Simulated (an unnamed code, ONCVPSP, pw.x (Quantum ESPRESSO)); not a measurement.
**chromium: does the ONCV potential hold in the solid?**

```json
{
 "Element": "Cr (Z = 24)",
 "Generator": "ONCVPSP 4.0.1.1 (patched build)",
 "Type": "optimised norm-conserving Vanderbilt (ONCV)",
 "Functional": "PBE",
 "Relativity": "scalar-relativistic",
 "Frozen core": "[Ne]",
 "Valence charge": "14",
 "Reference configuration": "3s2 3p6 3d5 4s0.75 4p0.25",
 "Partial waves": "3s+4s: rc 1.65 bohr, ncon 3, nbas 6, qcut 6.1 1/bohr, 2 projectors; 3p+4p: rc 1.50 bohr, ncon 4, nbas 7, qcut 7.1 1/bohr, 2 projectors; 3d: rc 1.90 bohr, ncon 3, nbas 8, qcut 7.7 1/bohr, 1 projector",
 "Local potential": "polynomial inside 1.45 bohr (lpopt 1, dvloc0 3 Ha)",
 "Core correction": "Teter function, fcfact 4.75, rcfact 1.4"
}
```

Atomic tests: cutoffs needed: 23 Ha and 36 Ha (the cutoffs (Ha) at which the residual kinetic energy of the hardest occupied pseudo-wave falls to 1 and 0.1 mHa per electron); ghost test: no bound ghost flagged; no localised positive-energy state flagged; configuration tests: 2 of 4 tests not solved or not reliable.

Crystal test: diamond Cr in pw.x 7.5, no spin, 9³ k-points, Fermi–Dirac smearing 0.01 Ry, cutoffs 85/340 Ry. The reference is all-electron LAPW (unnamed code) with the same functional, mesh and smearing; V0 and B0 come from Birch–Murnaghan fits to the pressures at five volumes. Errors are pseudo minus all-electron; Δ is the rms difference of the E(V) curves that follow from these fits, minima aligned, over ±6 % about the mean V0. Mesh and smearing are coarse, so the numbers serve the comparison and aren't converged zero-temperature values; the lattice is a test structure that the element need not adopt. Spin polarisation and strong correlation are left out, which matters for this element.

All-electron: a0 = 5.105 Å (V0 = 16.63 Å³/atom), B0 = 100.6 GPa.

Question: How far does the potential miss the all-electron equation of state?

Answer: mean pressure error (GPa): +2.25; a0 (Å): 5.142; a0 error (%): +0.72; B0 error (%): -0.3; Δ (meV/atom): 7.9. This is a poor potential for the solid. Atomic configuration tests: 2 of 4 tests not solved or not reliable.

```
V (Å³/atom)  P all-electron (GPa)  P pseudo (GPa)
     15.808                  5.62            8.27
     16.224                  2.61            5.05
     16.640                 -0.06            2.17
     17.056                 -2.42           -0.38
     17.472                 -4.52           -2.66
```

Question: At the middle volume, how do free energy and pressure move when the wave cutoff is lowered (ecutrho kept at four times it)?

Answer:

```csv
cutoff (Ry),shift of F (meV/atom),shift of P (GPa)
38,+2785.7,-159.31
51,+54.3,-5.78
68,+9.9,-0.38
```

The run at the middle volume (35 k-points, 10 iterations) took about 81 s on one core of a shared host (Intel(R) Xeon(R) Platinum 8259CL CPU @ 2.50GHz, 48 threads, 374 GiB, load 56).
